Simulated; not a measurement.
# As₃Pb: from a trial structure to a relaxed crystal

Computed with an electronic-structure code, DFT PBE, scalar-relativistic, plane waves, PAW. Cutoff 420 eV, Γ-centred k mesh, Gaussian smearing, no spin polarisation in the final step.

As₃Pb was placed on the Li3N structure type (P6/mmm, No. 191), with Pb in place of N, As in place of Li, at a guessed volume.

```
As Pb
1.0
     4.74422    0.00000    0.00000
    -2.37211    4.10862    0.00000
     0.00000    0.00000    5.00703
As Pb
3 1
Cartesian
  0.0000 0.0000 2.5035
  0.0000 2.7391 0.0000
  2.3721 1.3695 0.0000
  0.0000 0.0000 0.0000
```

Steps on the 6×6×4 mesh (4 atoms). 5 of 5 steps are shown, and the free energy counts from the last. Trial steps that were taken back and renewals of the plane-wave basis can be among the rows.

```csv
step,ΔF (meV/atom),V (Å³/atom),P (GPa)
1,363.6,24.40,19.85
2,72.3,28.12,6.76
3,9.7,30.53,1.85
4,2.9,31.87,-0.16
5,0.0,31.87,0.02
```

A final relaxation ran on a 12×12×8 mesh. The relaxed crystal, P6/mmm (No. 191):

Space group P6/mmm (No. 191). a = 5.186 Å, b = 5.186 Å, c = 5.504 Å, α = 90.00°, β = 90.00°, γ = 120.00°
| atom | site | symmetry | x | y | z |
| --- | --- | --- | --- | --- | --- |
| As | 1b | 6/mmm | 0.0000 | 0.0000 | 0.5000 |
| As | 2c | -6m2 | 0.3333 | 0.6667 | 0.0000 |
| Pb | 1a | 6/mmm | 0.0000 | 0.0000 | 0.0000 |

For As₃Pb, the volume per atom is 32.05 Å³ and the density is 5.60 g/cm³. The energy over the elements is 0.98 eV/atom. The gap on the 12×12×8 mesh is 0 eV (a metal).

The zero of energy is the elements' standard structures at the same level; no fitted shifts are applied.

The final run used a 12×12×8 mesh on its 4-atom cell and 0.10 eV smearing. The k mesh leaves about 4 meV/atom of noise in metals. Spin–orbit coupling is left out.

Symmetry constrained the relaxation, so the result can be a saddle point.

Cost: 3 runs of about 1.5 core-minutes in all, on Intel Xeon (Ice Lake) (shared hosts).